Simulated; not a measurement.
Level of theory: DFT PBE, scalar-relativistic, plane waves, PAW. All cells share a 420 eV cutoff and Γ-centred k meshes spaced at most about 0.3 Å⁻¹ (about 0.25 or finer for metals, 2π included). Spin is collinear in cells that carry moments; the others ran without spin or lost their moments.

These are static total energies at zero pressure.

Two relaxed structures of Mg₃MnP₃:

A. (parallel moments up to 3.6 μB)

Space group Pm-3m (No. 221). a = 5.157 Å, b = 5.157 Å, c = 5.157 Å, α = 90.00°, β = 90.00°, γ = 90.00°
```tsv
atom	site	symmetry	x	y	z
Mg	3c	4/mm.m	0.0000	0.5000	0.5000
Mn	1a	m-3m	0.0000	0.0000	0.0000
P	3d	4/mm.m	0.5000	0.0000	0.0000
```

B. (no moments)

Space group Pm-3m (No. 221). a = 5.065 Å, b = 5.065 Å, c = 5.065 Å, α = 90.00°, β = 90.00°, γ = 90.00°
```csv
atom,site,symmetry,x,y,z
Mg,3c,4/mm.m,0.0000,0.5000,0.5000
Mn,1a,m-3m,0.0000,0.0000,0.0000
P,3d,4/mm.m,0.5000,0.0000,0.0000
```

Question: Which magnetic state is lower, and by how much?

Answer: A is lower, by 254 meV/atom. The two are one arrangement of atoms in two magnetic states, so this is the energy between those states, with the strain that each brings. A has space group Pm-3m (No. 221), 19.6 Å³/atom and no gap on its mesh; B has space group Pm-3m (No. 221), 18.6 Å³/atom and no gap. The lower one is the more open, so pressure narrows the difference. Both come from invented guesses.

Another magnetic order may lie lower. Cells relaxed within their symmetry can be saddle points.
